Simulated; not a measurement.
Level of theory: DFT PBE, scalar-relativistic, plane waves, PAW. All cells share a 420 eV cutoff and Γ-centred k meshes spaced at most about 0.3 Å⁻¹ (about 0.25 or finer for metals, 2π included). No spin polarisation.

Temperature and zero-point effects are left out.

Two relaxed structures of Be₂S:

A.

Space group I-42d (No. 122). a = 4.116 Å, b = 4.116 Å, c = 8.923 Å, α = 90.00°, β = 90.00°, γ = 90.00°
| atom | site | symmetry | x | y | z |
| --- | --- | --- | --- | --- | --- |
| Be | 8d | .2. | 0.8387 | 0.2500 | 0.1250 |
| S | 4b | -4.. | 0.5000 | 0.5000 | 0.0000 |

B.

Space group C2/m (No. 12). a = 5.528 Å, b = 3.907 Å, c = 8.392 Å, α = 90.00°, β = 91.97°, γ = 90.00°
| atom | site | symmetry | x | y | z |
| --- | --- | --- | --- | --- | --- |
| Be | 4i | m | 0.1159 | 0.0000 | 0.2096 |
| Be | 4e | -1 | 0.2500 | 0.2500 | 0.0000 |
| S | 4i | m | 0.7603 | 0.0000 | 0.2659 |

Task: Which form is favoured at zero pressure, and by what margin per atom?

Result: B is lower, by 70 meV/atom. A has space group I-42d (No. 122), 12.6 Å³/atom and a gap of 0.28 eV on its mesh; B has space group C2/m (No. 12), 15.1 Å³/atom and no gap. Counting S atoms around Be (those within 1.25 times the shortest such distance or 1.15 times the sum of covalent radii; the shortest distance is added where it is long for a bond; a slash parts the counts of unlike sites), A has Be 2 and B has Be 2 from 2.4 Å/3. In A, around Be lie 2 S at 2.06 Å; around S lie 4 Be at 2.06 Å. In B, around Be on a site of symmetry m lie 3 S at 2.04–2.16 Å and 2 Be at 2.17 Å; Be on a site of symmetry -1 is surrounded by 2 Be at 1.95 Å, 2 Be at 2.17 Å and 2 S at 2.43 Å; S is surrounded by 3 Be at 2.04–2.16 Å and 2 Be at 2.43 Å. Both come from invented guesses. The lowest form computed isn't among them: it has space group Pnma (No. 62), 15.1 Å³/atom and lies 203 meV/atom below the best shown.

No dispersion correction is applied, so the spacing and binding between layers, chains or molecules are poorly described (C2/m), and this can change margins and order among such cells. Kohn–Sham gaps at this level usually fall short of measured ones. Cells relaxed within their symmetry can be saddle points. Some types were kept out of the candidates beforehand, so the set may lack a known form.
